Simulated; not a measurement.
**La5Si10Ir9: frames of a relaxation, V_Ir, charge +0, atoms relaxed at the host's cell**

All numbers are calculated (r2SCAN, no spin polarisation, no spin-orbit coupling; PAW set soft_2, 500 eV, k-mesh 3×3×3), not measured.

Positions in Å and forces in eV/Å; free energies count from the last frame.

```
24
Lattice="2.063 6.190 5.185 6.190 -2.063 -5.185 -6.190 2.063 -5.185" Properties=species:S:1:pos:R:3:forces:R:3 pbc="T T T" step=1 dE=0.519eV
La    2.063    2.063   -5.185    0.028    0.125   -0.229
La   -2.063    2.063   -5.185    0.129    0.069    0.206
La    0.000    4.127    0.000   -0.058    0.044   -0.206
La    4.127    4.127    0.000   -0.112   -0.206    0.335
La    0.000    0.000    0.000   -0.220   -0.108   -0.050
Ir    0.000    2.063   -7.778    0.164    0.175   -0.034
Ir    2.063    4.127   -2.593   -0.350   -0.160   -0.091
Ir    0.000    6.190    2.593   -0.216    0.423    0.151
Ir    2.063    0.000   -2.593    0.167    0.200   -0.196
Ir    0.000    2.063   -2.593   -0.037   -0.222    0.014
Ir    2.063    0.000   -7.778   -0.252   -0.778    0.468
Ir    4.127    2.063   -2.593    0.001   -0.011   -0.019
Ir    2.063    4.127    2.593   -0.259   -0.125   -0.331
Ir    0.000    6.190   -2.593    0.134    0.277    0.242
Si   -2.082    2.081   -1.348    0.231    0.158   -0.889
Si    2.063    6.190   -1.345   -0.040   -0.012   -0.060
Si    2.063    2.063   -1.345   -0.134   -0.059   -0.172
Si    6.190    2.063   -1.345    0.127    0.027   -0.233
Si   -2.088    6.275   -1.368    0.296   -1.180   -0.459
Si    4.127    0.000   -3.841    0.018   -0.095    0.145
Si    2.063    6.190    1.345   -0.041   -0.050    0.105
Si   -4.157    4.004   -3.828    0.624    1.667    0.522
Si   -0.047    4.143   -3.779   -0.159   -0.251    0.605
Si    4.127    4.127   -3.841   -0.040    0.092    0.179
```

```
24
Lattice="2.063 6.190 5.185 6.190 -2.063 -5.185 -6.190 2.063 -5.185" Properties=species:S:1:pos:R:3:forces:R:3 pbc="T T T" step=2 dE=0.102eV
La    2.065    2.099   -5.237    0.094   -0.195    0.185
La   -2.039    2.079   -5.139   -0.233    0.048   -0.123
La   -0.014    4.137   -0.048   -0.093   -0.093    0.147
La    4.106    4.074    0.078    0.168    0.186   -0.339
La   -0.042   -0.028   -0.007    0.237    0.164    0.080
Ir    0.041    2.096   -7.776   -0.374   -0.100   -0.065
Ir    2.022    4.099   -2.571    0.281    0.012   -0.141
Ir   -0.033    6.240    2.582   -0.032   -0.332    0.105
Ir    2.085   -0.057   -2.605    0.018    0.544    0.056
Ir    0.018    2.017   -2.590   -0.048    0.136    0.030
Ir    2.035    0.001   -7.775   -0.065   -0.208    0.105
Ir    4.118    2.062   -2.602    0.020    0.005    0.046
Ir    2.035    4.165    2.589    0.108   -0.105   -0.059
Ir    0.041    6.205   -2.588   -0.172    0.022    0.077
Si   -2.073    2.152   -1.443   -0.014   -0.004   -0.277
Si    2.067    6.196   -1.340    0.077   -0.032    0.068
Si    2.061    2.016   -1.343    0.113    0.036   -0.171
Si    6.180    2.102   -1.356   -0.182   -0.054   -0.254
Si   -2.062    6.117   -1.457    0.025   -0.135   -0.211
Si    4.156   -0.002   -3.848   -0.069    0.151    0.171
Si    2.056    6.185    1.340    0.045    0.061   -0.119
Si   -4.043    4.132   -3.730    0.019   -0.031    0.225
Si   -0.103    4.114   -3.694    0.022   -0.014    0.266
Si    4.086    4.135   -3.836    0.054   -0.061    0.197
```

```
24
Lattice="2.063 6.190 5.185 6.190 -2.063 -5.185 -6.190 2.063 -5.185" Properties=species:S:1:pos:R:3:forces:R:3 pbc="T T T" step=6 dE=0.000eV
La    2.083    2.084   -5.209   -0.009    0.001    0.000
La   -2.088    2.088   -5.158   -0.001   -0.010    0.000
La   -0.030    4.106   -0.023    0.009   -0.001    0.000
La    4.142    4.101    0.027    0.001    0.010    0.001
La   -0.005   -0.001    0.002    0.000    0.000    0.000
Ir    0.018    2.077   -7.772    0.004   -0.006    0.001
Ir    2.035    4.113   -2.586   -0.004    0.005    0.000
Ir   -0.019    6.213    2.590    0.005    0.004   -0.001
Ir    2.072   -0.023   -2.595   -0.005   -0.005   -0.001
Ir    0.012    2.025   -2.606    0.007   -0.004   -0.001
Ir    2.020   -0.018   -7.760   -0.003   -0.006    0.002
Ir    4.121    2.063   -2.591    0.000    0.000    0.000
Ir    2.041    4.165    2.579   -0.006    0.003   -0.002
Ir    0.033    6.207   -2.575    0.003    0.005    0.001
Si   -2.073    2.166   -1.504    0.002   -0.004   -0.002
Si    2.059    6.190   -1.301   -0.001    0.000   -0.009
Si    2.063    2.046   -1.361   -0.012   -0.005   -0.004
Si    6.180    2.080   -1.362    0.011    0.005   -0.002
Si   -2.064    6.087   -1.504   -0.001    0.004   -0.002
Si    4.138    0.005   -3.820    0.006   -0.009    0.004
Si    2.059    6.190    1.305   -0.001    0.000    0.010
Si   -4.028    4.131   -3.677   -0.004   -0.002    0.001
Si   -0.109    4.122   -3.675    0.004    0.002   -0.001
Si    4.104    4.122   -3.820   -0.006    0.009    0.004
```

Wall times: r2SCAN single point (25 atoms), 9.3 s; r2SCAN cell relaxation (2 runs, 5 atoms), 15 to 18 s each; r2SCAN relaxation (24 atoms), 4.2 min. They ran on 8 threads of Arm Neoverse V2. Launch command: `dft run input.yaml --threads 8 --pin off --max-ram 14336MiB --backend cpu --events-out ev --progress --plain --runs-dir out`. The times give a sense of scale, and aren't a controlled comparison. The machines were shared, so the times are rough. The program was a development build.
